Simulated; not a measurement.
A calculation with the unnamed code. Plane-wave DFT: an element X is put into a periodic supercell of the crystal below and the atoms relax. X is one of the candidates, and is told by the neutral defect's formation energy over the elements (uncorrected), its moments where the run had spin, and its relaxed neighbours, eight at most.

```
cell
1.0
     4.4176    0.0000    0.0000
     0.0000    4.4176    0.0000
     0.0000    0.0000   10.3761
La Au Sb
2 2 4
Direct
  0.5000 0.0000 0.2481
  0.0000 0.5000 0.7519
  0.0000 0.0000 0.5000
  0.5000 0.5000 0.5000
  0.0000 0.0000 0.0000
  0.5000 0.5000 0.0000
  0.5000 0.0000 0.6719
  0.0000 0.5000 0.3281
```

host atoms in supercell: 32
functional: PBEsol
wave cutoff: 420 eV
k mesh: 3, 3, 2
k shift: 0, 0, 0.5 mesh steps
gaussian smearing: 0.05 eV
start displacement: 0.03 angstrom
electrons started on: no chosen atoms
candidate elements: Ca, Y, Eu, Gd, Yb, Lu
found formation energy: 0.278 eV
found moment change of cell: 7.07 muB
found absolute moment of cell: 7.36 muB
found largest move from host sites: 0.149 angstrom
found added atom moment: 6.82 muB

| supercell vector | supercell times a (host cell vectors) | supercell times b (host cell vectors) | supercell times c (host cell vectors) |
| --- | --- | --- | --- |
| A | 0 | -2 | 0 |
| B | -2 | 0 | 0 |
| C | 0 | 0 | -1 |

```tsv
change element	change kind	change place a (host cell vectors)	change place b (host cell vectors)	change place c (host cell vectors)
X	on Sb	-1	0	0
```

| found neighbour element | found neighbour distance (angstrom) |
| --- | --- |
| Sb | 3.167 |
| Sb | 3.167 |
| Sb | 3.167 |
| Sb | 3.167 |
| La | 3.516 |
| La | 3.516 |
| La | 3.532 |
| La | 3.533 |

Question: Which element is X?

Answer: Eu.

Caveats: one random start near the defect, so other minima are possible; the supercell is small.

Wall times: PBEsol single point (32 atoms), 8.7 s; PBEsol cell relaxation (2 runs, 8 atoms), 16 to 37 s each; PBEsol relaxation (32 atoms), 15 min. They ran on 8 threads of Arm Neoverse V1. Launch command: `dft run input.yaml --threads 8 --pin off --max-ram 14336MiB --backend cpu --events-out ev --progress --plain --runs-dir out`. The times give a sense of scale, and aren't a controlled comparison. The machines were shared with other jobs. The program was a development build.
